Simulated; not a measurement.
All numbers below come from DFT PBE, scalar-relativistic, plane waves, PAW. All cells share a 420 eV cutoff and Γ-centred k meshes spaced at most about 0.3 Å⁻¹ (about 0.25 or finer for metals, 2π included). No spin polarisation.

All energies are static (0 K, no zero-point motion).

**Question.** Order these relaxed structures of ScSb₂N₃ by energy, lowest first, with the energy over the lowest of them.
A.

```
CELL_PARAMETERS angstrom
3.69647 0.00000 0.00000
-1.84823 3.20123 0.00000
0.00000 0.00000 11.29930
ATOMIC_POSITIONS crystal
Sc 0.00000 0.00000 0.00000
Sb 0.00000 0.00000 0.33053
Sb 0.00000 0.00000 0.66947
N 0.33333 0.66667 0.00000
N 0.66667 0.33333 0.00000
N 0.00000 0.00000 0.50000
```

B.

```
CELL_PARAMETERS angstrom
2.96311 1.71075 3.07011
-2.96311 1.71075 3.07011
0.00000 -3.42151 3.07011
ATOMIC_POSITIONS crystal
Sc 0.00000 0.00000 0.00000
Sb 0.69624 0.69624 0.69624
Sb 0.30377 0.30377 0.30377
N 0.00000 0.00000 0.50000
N 0.50000 0.00000 0.00000
N 0.00000 0.50000 0.00000
```

**Answer.** B (0 meV/atom), A (843 meV/atom). Forms: B R-3m; A P6/mmm. Counting N atoms around Sb and Sc (those within 1.25 times the shortest such distance or 1.15 times the sum of covalent radii, 1.27 where that leaves under three): B has Sc 6, Sb 3; A has Sc 6, Sb 1. Both come from invented guesses.

These runs have no spin–orbit coupling, which can matter for Sb. Cells relaxed within their symmetry can be saddle points. Some types were kept out of the candidates beforehand, so the set may lack a known form.
